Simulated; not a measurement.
# Si15MoC16 (d dopant in a wurtzite host): two electronic states of one cell, part 2 of 2

Aim: solve Si15MoC16 (d dopant in a wurtzite host) (derived from a known structure by a point defect) from each of its saved states, at one geometry and mesh, and see which is lowest and how they differ.

DFT, r2SCAN, with U_eff = 6.78 eV on Mo d, plane waves, PAW.

## 3. State A: levels and charges

States per cell by energy window, from dos.tsv and pdos.tsv (tetrahedra; eV from the Fermi level):

```
from    to  total    up  down   C s    C p  Mo d  Si s  Si p
-8.0  -7.0  11.28  5.54  5.74  0.58   6.40  0.45  0.69  3.04
-7.0  -6.0  14.17  6.95  7.23  0.49   8.66  0.60  0.57  3.66
-6.0  -5.0  16.25  8.16  8.09  0.34  10.86  0.54  0.41  3.82
-5.0  -4.0  14.80  7.18  7.61  0.18  10.79  0.54  0.17  2.75
-4.0  -3.0   8.52  4.83  3.69  0.08   6.36  0.80  0.08  0.87
-3.0  -2.0   1.31  0.00  1.31  0.01   0.57  0.44  0.03  0.22
-2.0  -1.0   0.00  0.00  0.00  0.00   0.00  0.00  0.00  0.00
-1.0   0.0   0.99  0.00  0.99  0.09   0.29  0.26  0.05  0.17
 0.0   1.0   4.18  1.68  2.49  0.41   0.84  0.51  0.33  1.39
 1.0   2.0   9.87  5.57  4.29  1.22   1.44  0.67  0.77  3.94
 2.0   3.0  10.37  5.30  5.07  1.21   1.49  0.54  0.98  4.12
 3.0   4.0   9.89  5.41  4.47  0.79   1.39  0.98  1.17  3.62
 4.0   5.0  15.22  7.70  7.54  1.39   2.16  0.50  1.72  5.81
```

By element, from the tables in the log (a charge is positive for electrons lost): Löwdin charges also hold the electrons that the projection spills.

```
element  atoms  Bader charge (e)  Bader volume (Å³)  Löwdin charge (e)  Bader moment, size (μB)
     Mo      1             +1.31               12.5              +0.81                     2.41
     Si     15    +2.89 to +2.90         4.0 to 4.1     +1.09 to +1.13             0.00 to 0.04
      C     16    -2.94 to -2.63       14.4 to 16.1     -1.09 to -1.02             0.00 to 0.07
```

The Löwdin projection spills 1.1 % of the electrons and depends on the orbitals chosen; where it disagrees with Bader's partition, neither is an observable.

Eigenvalues of the corrected shells' occupation matrices:

```
atom  shell  spin               eigenvalues
 Mo1      d    up  0.09 0.09 0.31 0.31 0.33
 Mo1      d  down  0.45 0.71 0.71 0.96 0.96
```

The main site moments: Mo1 down.

## 4. Run from state B

Input file input.yaml:

```yaml
crystal:
  lattice:
    - [6.14094839, 0.0, 0.0]
    - [-3.0704742, 5.31821731, 0.0]
    - [0.0, 0.0, 9.91763166]
  atoms:
    - { symbol: Mo, position: [0.166666667, 0.833333333, 0.0], spin: -0.3 }
    - { symbol: Si, position: [0.166666667, 0.833333333, 0.5] }
    - { symbol: Si, position: [0.166666667, 0.333333333, 0.0] }
    - { symbol: Si, position: [0.166666667, 0.333333333, 0.5] }
    - { symbol: Si, position: [0.666666667, 0.833333333, 0.0] }
    - { symbol: Si, position: [0.666666667, 0.833333333, 0.5] }
    - { symbol: Si, position: [0.666666667, 0.333333333, 0.0] }
    - { symbol: Si, position: [0.666666667, 0.333333333, 0.5] }
    - { symbol: Si, position: [0.333333333, 0.666666667, 0.25] }
    - { symbol: Si, position: [0.333333333, 0.666666667, 0.75] }
    - { symbol: Si, position: [0.333333333, 0.166666667, 0.25] }
    - { symbol: Si, position: [0.333333333, 0.166666667, 0.75] }
    - { symbol: Si, position: [0.833333333, 0.666666667, 0.25] }
    - { symbol: Si, position: [0.833333333, 0.666666667, 0.75] }
    - { symbol: Si, position: [0.833333333, 0.166666667, 0.25] }
    - { symbol: Si, position: [0.833333333, 0.166666667, 0.75] }
    - { symbol: C, position: [0.166666667, 0.833333333, 0.198981824] }
    - { symbol: C, position: [0.166666667, 0.833333333, 0.6895] }
    - { symbol: C, position: [0.166666667, 0.333333333, 0.1895] }
    - { symbol: C, position: [0.166666667, 0.333333333, 0.6895] }
    - { symbol: C, position: [0.666666667, 0.833333333, 0.1895] }
    - { symbol: C, position: [0.666666667, 0.833333333, 0.6895] }
    - { symbol: C, position: [0.666666667, 0.333333333, 0.1895] }
    - { symbol: C, position: [0.666666667, 0.333333333, 0.6895] }
    - { symbol: C, position: [0.333333333, 0.666666667, 0.4395] }
    - { symbol: C, position: [0.341707697, 0.658292303, 0.936460106] }
    - { symbol: C, position: [0.333333333, 0.166666667, 0.4395] }
    - { symbol: C, position: [0.341707697, 0.183415395, 0.936460106] }
    - { symbol: C, position: [0.833333333, 0.666666667, 0.4395] }
    - { symbol: C, position: [0.816584605, 0.658292303, 0.936460106] }
    - { symbol: C, position: [0.833333333, 0.166666667, 0.4395] }
    - { symbol: C, position: [0.833333333, 0.166666667, 0.9395] }
kpoints:
  mp_grid: { grid: [4, 4, 2], shift: [0.0, 0.0, 0.0] }
magnetization:
  spin_polarized: true
scf:
  occupations: { method: fermi_dirac, width: 0.0473 }
  lower_state_search: "off"
  max_iter: 200
hamiltonian:
  pseudopotentials: { kind: paw }
  xc: r2scan
  hubbard:
    projectors: all-electron-ortho-atomic
    sites: [{ species: Mo, l: d, u_eff: 6.78 }]
basis:
  ecutwfc: 500
  fft_grid_basis: typed
total_charge: -1
output:
  forces: true
  stress: true
  eigenvalues: true
  bader: true
  populations: true
  elf: true
  write_potential: true
  volumetric_format: npy
  dos:
    e_range: [-12, 8]
    de: 0.05
    projected: { site_lists: { C: [C], Mo: [Mo], Si: [Si] } }
checkpoint:
  read: saved_state
```

The log of the run:

```text
Warning: RAYON_NUM_THREADS=4 ignored (pool sized by the plan → 4); use --threads N
Mo: projections on atomic orbitals take those of the free atom [Ar 3d10] 4s2 4p6 4d5 5s1, of charge +0.00 (hamiltonian.pseudopotentials.projection_atoms); the dataset's partial waves leave at most 6.0e-6 of an orbital's norm unspanned inside its sphere
Si: projections on atomic orbitals take those of the free atom [Ne] 3s2 3p2, of charge +0.00 (hamiltonian.pseudopotentials.projection_atoms); the dataset's partial waves leave at most 6.1e-8 of an orbital's norm unspanned inside its sphere
C: projections on atomic orbitals take those of the free atom [He] 2s2 2p2, of charge +0.00 (hamiltonian.pseudopotentials.projection_atoms); the dataset's partial waves leave at most 3.7e-9 of an orbital's norm unspanned inside its sphere
[... 11 set-up lines as earlier in the session ...]
Crystal: 32 atoms, lattice volume = 323.899 Å³
Basis set: ecut = 500 eV, 8233 PW (Γ), exchange–correlation on 180×180×300 points (64 copies of the dense FFT grid, shifted against one another)
Bands: 102, of which v1, the nominal top of the filled ones, is band 70 counted from 1 (69 counted from 0)
[... 2 set-up lines as earlier in the session ...]
Magnetic group: BNS 156.49 (UNI 1279), of the structure as read, at distance tolerance 6.9e-5 Å
k-points: 8 of 32 (time reversal used)
[... 11 set-up lines as earlier in the session ...]
Starting moments: Σ|m| = 0.3 μB on 1 of 32 sites; this step starts from the density that it was given
[... 2 set-up lines as earlier in the session ...]
iter 1 solved again at ethr=1.01e-6 eV; its pass at ethr=3.10e-3 eV (dr2=1.40e-3 eV) is discarded
SCF iter   1: F=-18565.662444 eV  HF=-18565.548118 eV  |F-HF|=1.14e-1  |Δ(HF+E_count)|=         —  Δρ=1.43e-3 (↑1.42e-3 ↓1.43e-3)  dr2=1.33e-3  dr2_τ=1.20e-2  dr2_m=2.14e-3  M=-1.413 μB ∫|m|=2.145 μB  β_m=1.00  ethr=1.01e-6  ⟨swp⟩=3.6  Hψ=12528  notcnv=0
preconditioner: auto → Kerker (q_TF=auto, 2.370 Å⁻¹)  [metal: Δε(μ)=0.029 eV  Ē_g=12.606 eV  σ=0.047 eV  W_gap=0.15  n_scr=72 (ndim 8)  ℏωp=23.6 eV  f_vac=0.000  D(μ)=5.59/eV (n_scr^D=34)]
spin=Collinear: Kerker preconditioning applied to the charge; magnetization (m = ρ↑ − ρ↓) channel mixes plain (no charge-response kernel on spin).
SCF iter   2: F=-18565.669693 eV  HF=-18565.659705 eV  |F-HF|=9.99e-3  |Δ(HF+E_count)|=   1.12e-1  Δρ=8.34e-4 (↑8.26e-4 ↓8.34e-4)  dr2=6.00e-4  dr2_τ=3.42e-4  dr2_m=1.68e-5  M=-1.410 μB ∫|m|=2.145 μB  β_m=1.00  ethr=9.56e-7  ⟨swp⟩=2.1  Hψ=3329  notcnv=0  κ⁻¹=1.0e0(r=1)
SCF iter   3: F=-18565.669999 eV  HF=-18565.666986 eV  |F-HF|=3.01e-3  |Δ(HF+E_count)|=   7.28e-3  Δρ=4.66e-4 (↑4.61e-4 ↓4.66e-4)  dr2=1.97e-4  dr2_τ=1.01e-4  dr2_m=1.16e-6  M=-1.410 μB ∫|m|=2.145 μB  β_m=1.00  ethr=4.31e-7  ⟨swp⟩=2.0  Hψ=2811  notcnv=0  κ⁻¹=2.0e-1(r=2)
SCF iter   4: F=-18565.670137 eV  HF=-18565.670132 eV  |F-HF|=5.09e-6  |Δ(HF+E_count)|=   3.15e-3  Δρ=3.17e-5 (↑3.17e-5 ↓2.97e-5)  dr2=6.17e-6  dr2_τ=1.90e-7  dr2_m=2.10e-7  M=-1.412 μB ∫|m|=2.145 μB  β_m=1.20  ethr=1.42e-7  ⟨swp⟩=2.0  Hψ=2847  notcnv=0
Mixer restart at iter 4: flushing history
spin-set hold released at iteration 4 (settled: charge residual and site-moment steps within their bounds): the magnetisation degrees of freedom join the quasi-Newton model from the next iteration; the mixer history was flushed
SCF iter   5: F=-18565.669844 eV  HF=-18565.669842 eV  |F-HF|=1.98e-6  |Δ(HF+E_count)|=   2.91e-4  Δρ=2.37e-5 (↑2.37e-5 ↓2.29e-5)  dr2=4.38e-6  dr2_τ=7.56e-8  dr2_m=1.10e-7  M=-1.413 μB ∫|m|=2.145 μB  β_m=1.20  ethr=4.44e-9  ⟨swp⟩=2.2  Hψ=2646  notcnv=0  κ⁻¹=1.0e0(r=1)
SCF iter   6: F=-18565.669846 eV  HF=-18565.669844 eV  |F-HF|=2.05e-6  |Δ(HF+E_count)|=   2.78e-6  Δρ=1.85e-5 (↑1.85e-5 ↓1.61e-5)  dr2=3.23e-6  dr2_τ=4.84e-8  dr2_m=1.83e-7  M=-1.416 μB ∫|m|=2.144 μB  β_m=1.20  ethr=3.15e-9  ⟨swp⟩=2.2  Hψ=2025  notcnv=0  κ⁻¹=1.4e-1(r=2)
SCF iter   7: F=-18565.669847 eV  HF=-18565.669845 eV  |F-HF|=2.23e-6  |Δ(HF+E_count)|=   7.30e-7  Δρ=1.87e-5 (↑1.87e-5 ↓1.56e-5)  dr2=3.33e-6  dr2_τ=5.11e-8  dr2_m=2.13e-7  M=-1.416 μB ∫|m|=2.144 μB  β_m=1.20  ethr=2.33e-9  ⟨swp⟩=1.0  Hψ=1632  notcnv=0  κ⁻¹=5.1e-3(r=3)
SCF iter   8: F=-18565.669842 eV  HF=-18565.669842 eV  |F-HF|=7.47e-8  |Δ(HF+E_count)|=   3.06e-6  Δρ=7.62e-6 (↑6.51e-6 ↓7.62e-6)  dr2=1.01e-6  dr2_τ=4.78e-9  dr2_m=1.98e-8  M=-1.411 μB ∫|m|=2.144 μB  β_m=1.20  ethr=2.33e-9  ⟨swp⟩=2.1  Hψ=2777  notcnv=0  κ⁻¹=3.7e-4(r=4)
SCF iter   9: F=-18565.669842 eV  HF=-18565.669842 eV  |F-HF|=6.26e-8  |Δ(HF+E_count)|=   2.49e-7  Δρ=5.29e-6 (↑5.29e-6 ↓5.00e-6)  dr2=3.04e-7  dr2_τ=3.44e-9  dr2_m=1.01e-8  M=-1.410 μB ∫|m|=2.144 μB  β_m=1.20  ethr=7.25e-10  ⟨swp⟩=2.0  Hψ=2328  notcnv=0  κ⁻¹=3.3e-4(r=5)
iter 10 did not close the SCF: its close was put off for a magnetic moment that had not settled (scf_convergence_deferred on its scf_iter line)
SCF iter  10: F=-18565.669842 eV  HF=-18565.669842 eV  |F-HF|=5.64e-8  |Δ(HF+E_count)|=   6.79e-8  Δρ=3.77e-6 (↑3.77e-6 ↓3.15e-6)  dr2=9.24e-8  dr2_τ=2.69e-9  dr2_m=8.99e-9  M=-1.409 μB ∫|m|=2.144 μB  β_m=1.20  ethr=7.19e-11  ⟨swp⟩=6.6  Hψ=9965  notcnv=0  κ⁻¹=2.4e-4(r=6)
SCF iter  11: F=-18565.669842 eV  HF=-18565.669842 eV  |F-HF|=7.74e-9  |Δ(HF+E_count)|=   6.26e-8  Δρ=1.86e-6 (↑1.86e-6 ↓1.53e-6)  dr2=3.97e-8  dr2_τ=4.21e-10  dr2_m=9.13e-10  M=-1.409 μB ∫|m|=2.144 μB  ethr=6.65e-11  ⟨swp⟩=6.0  Hψ=9259  notcnv=0
SCF 1 converged in 11 iterations: F = -18565.669842 eV  dr2 = 3.97e-8
this state was not tested for a lower state beside it, because the mixer in use, unlike msr1, does not test its closes by its own steps (another_mixer; see scf.mixing.algorithm and scf.lower_state_search)
SCF converged after 11 iterations
Magnetization: -1.4085 μB (68.7957 up, 70.2043 down)
Absolute magnetization: 2.1553 μB (∫|ρ↑−ρ↓|, with the PAW one-centre terms)
Spin contamination: 0.6064 ħ² per cell (⟨S²⟩ above its minimum at these occupations)
Per-site moments (μB) at R_I (Å): [(-0.8692554297013968, 0.8107964224926807), (0.0007121871445222676, 0.7720060639285411), (-0.00439950151019216, 0.7594641895057712), (0.001259583538054289, 0.772006063928541), (-0.004399501510192315, 0.759464189505771), (0.001259583538054248, 0.7720060639285411), (-0.004399501510192127, 0.7594641895057709), (0.0012595835380542694, 0.7720060639285412), (7.241684579754937e-5, 0.7604579484622206), (-0.0038973622725100173, 0.7636969841164148), (7.241684579754063e-5, 0.7604579484622207), (-0.0038973622725100286, 0.7636969841164148), (7.241684579756318e-5, 0.7604579484622205), (-0.003897362272510022, 0.7636969841164148), (0.0008301259464724978, 0.772006063928541), (0.002272821072889679, 0.7720060639285411), (0.011401553229762385, 0.7604579484622205), (-0.0004078863472560559, 0.7720060639285412), (0.0008189740745812243, 0.772006063928541), (-0.001878197618877316, 0.7720060639285411), (0.0008189740745812515, 0.7720060639285411), (-0.0018781976188773058, 0.7720060639285413), (0.0008189740745811743, 0.7720060639285412), (-0.0018781976188772848, 0.7720060639285413), (-0.0022068564593977244, 0.7720060639285412), (0.002485361705861316, 0.759464189505771), (-0.0022068564593978246, 0.7720060639285412), (0.0024853617058614103, 0.7594641895057709), (-0.0022068564593977287, 0.7720060639285411), (0.002485361705861397, 0.7594641895057713), (-0.0005150314654340548, 0.772006063928541), (0.006581607642063791, 0.772006063928541)]
Free energy (F): -18565.669842 eV
Harris-Foulkes:  -18565.669842 eV  (|F-HF|=7.74e-9)
Internal energy: -18565.629823 eV  (E = F + TS)
E sigma→0 (E₀):  -18565.649833 eV
Entropy (-TS):   -0.040018 eV (-1.251 meV/atom)
Fermi energy:    13.453170 eV
--- Per-component energies (eV) ---
  E_band       = 298.728773
  E_kinetic    = 2631.346783
  E_local      = -3314.907868  (includes V_loc(G=0)·N_el)
  E_nonlocal   = 940.400383
  E_hartree    = 1184.946160
  E_xc         = -1769.669695
  E_vxc        = -2133.949894  (∫ρ·V_xc dr)
  E_hubbard    = 5.901322  (on-site DFT+U / exact-exchange correction)
  E_vhub       = -4.715513  (the Hubbard potential's part of the band-sum identity)
  E_paw        = -12627.773381  (= ΣΔE_a)
  E_vpaw       = -294.802827  (= ΣTr[D̂ρ^β])
  E_aug_tail   = 0.000136  (compensation charges beyond the density's cutoff)
  E_vtau       = 105.462482  (kinetic-family band-sum trace: ∫τ·v_τ [+ j·A + Jᵃ·Aᵃ] dr)
  E_ewald      = -5614.109586
  E_core_change = -1.764078  (= ΣΔE_core)
  E_smearing   = -0.040018  (= −TS)
  E_closure    = 0.000000  (closes the sum)
  E_deformation_potential = -19.085759  (in the stress; not in F)
  Σ components = -18565.669842   (vs F -18565.669842, Δ=0.00e0)
--- Forces (eV/Å), atoms counted from 1 ---
  atom   1  Mo    -0.00000000     0.00000000    -0.70880234
  atom   2  Si    -0.00000000     0.00000000    -0.25455752
  atom   3  Si     0.14750479     0.08516193     0.07288712
  atom   4  Si     0.12561996     0.07252672     0.28582807
  atom   5  Si     0.00000000    -0.17032386     0.07288712
  atom   6  Si     0.00000000    -0.14505344     0.28582807
  atom   7  Si    -0.14750479     0.08516193     0.07288712
  atom   8  Si    -0.12561996     0.07252672     0.28582807
  atom   9  Si    -0.04204551     0.02427499     0.36779720
  atom  10  Si     0.52717756    -0.30436611     0.34178006
  atom  11  Si     0.00000000    -0.04854997     0.36779720
  atom  12  Si    -0.00000000     0.60873221     0.34178006
  atom  13  Si     0.04204551     0.02427499     0.36779720
  atom  14  Si    -0.52717756    -0.30436611     0.34178006
  atom  15  Si     0.00000000     0.00000000     0.03792652
  atom  16  Si     0.00000000     0.00000000     0.34143291
  atom  17  C     -0.00000000    -0.00000000     2.32234723
  atom  18  C     -0.00000000    -0.00000000     0.06438659
  atom  19  C      0.00941558     0.00543609    -0.10924234
  atom  20  C     -0.18606091    -0.10742232    -0.54037503
  atom  21  C      0.00000000    -0.01087218    -0.10924234
  atom  22  C     -0.00000000     0.21484463    -0.54037503
  atom  23  C     -0.00941558     0.00543609    -0.10924234
  atom  24  C      0.18606091    -0.10742232    -0.54037503
  atom  25  C      0.17769767    -0.10259380     0.10635383
  atom  26  C      1.51965044    -0.87737059    -0.94328459
  atom  27  C     -0.00000000     0.20518759     0.10635383
  atom  28  C     -0.00000000     1.75474118    -0.94328459
  atom  29  C     -0.17769767    -0.10259380     0.10635383
  atom  30  C     -1.51965044    -0.87737059    -0.94328459
  atom  31  C      0.00000000     0.00000000    -0.24893989
  atom  32  C      0.00000000     0.00000000    -0.29883613
  max |Σ_I F_I| component: 1.90e-4 eV/Å
--- Stress (GPa, compression-positive) ---
        7.575399       0.000000       0.000000
        0.000000       7.575399       0.000000
        0.000000       0.000000      14.082637
  P = ⅓ Tr σ = 9.7445 GPa (97.445 kbar)
--- Band table (eV; the first three rows and the last of 16) ---
  k-point 0 ↑: bands = ["-49.8429", "-23.4104", "-23.4104", "-23.3573", "-6.1672", "-4.9408", "-4.6903", "-2.7968", "-2.7968", "-2.7556", "-2.3032", "-1.9305", "-1.9305", "-1.8606", "-1.8015", "-1.8015", "-1.5249", "-1.1615", "-1.0184", "-1.0184", "1.4000", "1.5717", "1.5717", "1.6007", "1.8461", "1.8461", "1.9107", "2.1134", "2.1134", "3.1866", "3.8327", "3.8327", "4.6687", "4.6687", "4.7432", "5.3827", "5.8801", "6.3363", "6.6188", "6.6875", "6.6875", "6.9074", "6.9074", "7.2161", "7.4064", "7.4064", "7.5810", "7.6006", "7.7906", "7.8334", "7.8334", "7.8423", "7.8423", "8.2468", "8.2468", "8.6681", "8.6681", "8.7565", "8.7565", "8.8588", "8.9865", "9.2086", "9.2086", "9.4540", "9.4540", "10.0594", "10.0594", "10.0863", "13.2879", "13.2879", "13.4337", "13.6757", "13.6757", "13.9431", "14.0602", "14.0602", "14.6076", "14.7514", "14.7600", "14.7600", "15.4769", "15.4769", "15.5067", "16.1399", "16.1399", "16.2807", "16.4581", "16.9473", "17.0762", "17.2244", "17.2244", "17.5301", "17.5301", "17.6960", "17.7826", "17.7826", "17.9481", "17.9861", "17.9861", "18.9567", "18.9567", "19.0485"]
[... 3 lines left out ...]
Occupation matrices written to <dir>
--- Löwdin populations: 32 sites ---
  site symbol       q [e]    m [muB]
     0     Mo     13.1749    -1.6225
     1     Si      2.8785     0.0056
     2     Si      2.9181     0.0031
     3     Si      2.8874     0.0067
     4     Si      2.9181     0.0031
     5     Si      2.8874     0.0067
     6     Si      2.9181     0.0031
     7     Si      2.8874     0.0067
     8     Si      2.8901     0.0042
     9     Si      2.8827    -0.0035
    10     Si      2.8901     0.0042
    11     Si      2.8827    -0.0035
    12     Si      2.8901     0.0042
    13     Si      2.8827    -0.0035
    14     Si      2.8826     0.0050
    15     Si      2.8829     0.0092
    16      C      5.0226     0.0259
    17      C      5.0837    -0.0010
    18      C      5.0709     0.0018
    19      C      5.0704    -0.0010
    20      C      5.0709     0.0018
    21      C      5.0704    -0.0010
    22      C      5.0709     0.0018
    23      C      5.0704    -0.0010
    24      C      5.0705    -0.0024
    25      C      5.0117     0.0241
    26      C      5.0705    -0.0024
    27      C      5.0117     0.0241
    28      C      5.0705    -0.0024
    29      C      5.0117     0.0241
    30      C      5.0774    -0.0000
    31      C      5.0763     0.0103
  spilling = 0.010903 (of n_electrons = 139.000000)
--- Bader charges: 32 sites ---
  site symbol  charge [e]  shift [e]    m [muB]
     0     Mo      1.3872     0.0040    -1.4453
     1     Si      2.8876     0.0192     0.0023
     2     Si      2.8874     0.0180     0.0017
     3     Si      2.8874     0.0190     0.0029
     4     Si      2.8874     0.0180     0.0017
     5     Si      2.8873     0.0190     0.0029
     6     Si      2.8874     0.0180     0.0017
     7     Si      2.8874     0.0190     0.0029
     8     Si      2.8939     0.0184     0.0015
     9     Si      2.8974     0.0182    -0.0024
    10     Si      2.8939     0.0184     0.0015
    11     Si      2.8974     0.0182    -0.0024
    12     Si      2.8939     0.0184     0.0015
    13     Si      2.8974     0.0182    -0.0024
    14     Si      2.8904     0.0190     0.0025
    15     Si      2.8871     0.0190     0.0046
    16      C     -2.6691     0.0122    -0.0224
    17      C     -2.9383     0.0189     0.0058
    18      C     -2.9403     0.0189     0.0132
    19      C     -2.9267     0.0189     0.0043
    20      C     -2.9404     0.0189     0.0132
    21      C     -2.9267     0.0189     0.0043
    22      C     -2.9403     0.0189     0.0132
    23      C     -2.9267     0.0189     0.0043
    24      C     -2.9318     0.0189     0.0058
    25      C     -2.6203     0.0118    -0.0260
    26      C     -2.9318     0.0189     0.0058
    27      C     -2.6203     0.0118    -0.0260
    28      C     -2.9318     0.0189     0.0058
    29      C     -2.6203     0.0118    -0.0260
    30      C     -2.9334     0.0189     0.0057
    31      C     -2.9522     0.0189     0.0355
  estimated error of the sums over rays = 6.1e-4 e
```

It took 100 s on 4 threads of an x86-64 CPU, shared host; peak memory 2 GiB.

## 5. What state B looks like

Counts of states in windows (eV from the Fermi level; tetrahedra), total and projected:

```
from    to  total    up  down   C s    C p  Mo d  Si s  Si p
-8.0  -7.0  11.15  5.40  5.73  0.49   6.42  0.45  0.62  3.00
-7.0  -6.0  14.45  7.26  7.20  0.46   9.04  0.54  0.52  3.69
-6.0  -5.0  17.48  8.68  8.79  0.31  11.89  0.59  0.39  3.99
-5.0  -4.0  14.10  7.28  6.80  0.15  10.43  0.74  0.14  2.22
-4.0  -3.0   5.69  2.43  3.26  0.05   4.08  0.70  0.06  0.61
-3.0  -2.0   0.77  0.00  0.77  0.01   0.35  0.26  0.01  0.13
-2.0  -1.0   0.00  0.00  0.00  0.00   0.00  0.00  0.00  0.00
-1.0   0.0   0.97  0.89  0.08  0.08   0.17  0.24  0.06  0.27
 0.0   1.0   6.80  3.02  3.79  0.63   1.29  1.22  0.47  2.11
 1.0   2.0  10.04  5.28  4.78  1.28   1.48  0.57  0.81  4.04
 2.0   3.0  10.43  5.58  4.85  1.12   1.44  0.87  1.03  4.01
 3.0   4.0   9.91  5.18  4.71  0.82   1.46  0.66  1.24  3.64
```

By element, from the tables in the log (a charge is positive for electrons lost): Löwdin charges also hold the electrons that the projection spills.

```
element  atoms  Bader charge (e)  Bader volume (Å³)  Löwdin charge (e)  Bader moment, size (μB)
     Mo      1             +1.39               12.2              +0.83                     1.45
     Si     15    +2.89 to +2.90         4.1 to 4.2     +1.08 to +1.12                     0.00
      C     16    -2.95 to -2.62       14.4 to 16.1     -1.08 to -1.01             0.00 to 0.04
```

The Löwdin projection spills 1.1 % of the electrons and depends on the orbitals chosen; where it disagrees with Bader's partition, neither is an observable.

Occupation eigenvalues of the Hubbard shells:

```
atom  shell  spin               eigenvalues
 Mo1      d    up  0.11 0.11 0.38 0.52 0.52
 Mo1      d  down  0.43 0.43 0.45 0.96 0.96
```

The main site moments: Mo1 down.

## 6. Comparison

This closing draws on all 2 parts.

```
state  free energy (meV/atom)  largest site moment (μB)  size of the net moment (μB/cell)    gap (eV)  pressure (GPa)  largest force (eV/Å)  SCF cycles
    A                     0.0                      1.38                              2.96  half-metal               –                  3.03          11
    B                    11.5                      0.87                              1.41       metal               –                  2.32          11
```

The cell is charged, so the pressure depends on the background and is left out.

What this shows: State A wins by 11.5 meV per atom over B. They differ in kind: A is a half-metal, B is a metal. On this mesh and smearing a half-metal can't be told from a magnetic semiconductor with a tiny gap. The atoms are far from rest (forces to 3.0 eV/Å), so order and character hold for this geometry alone. Every run converged, so convergence alone does not show that a state is the lowest.

Keep in mind: the k mesh is coarse for a cell without a gap; charged cell with a uniform background.
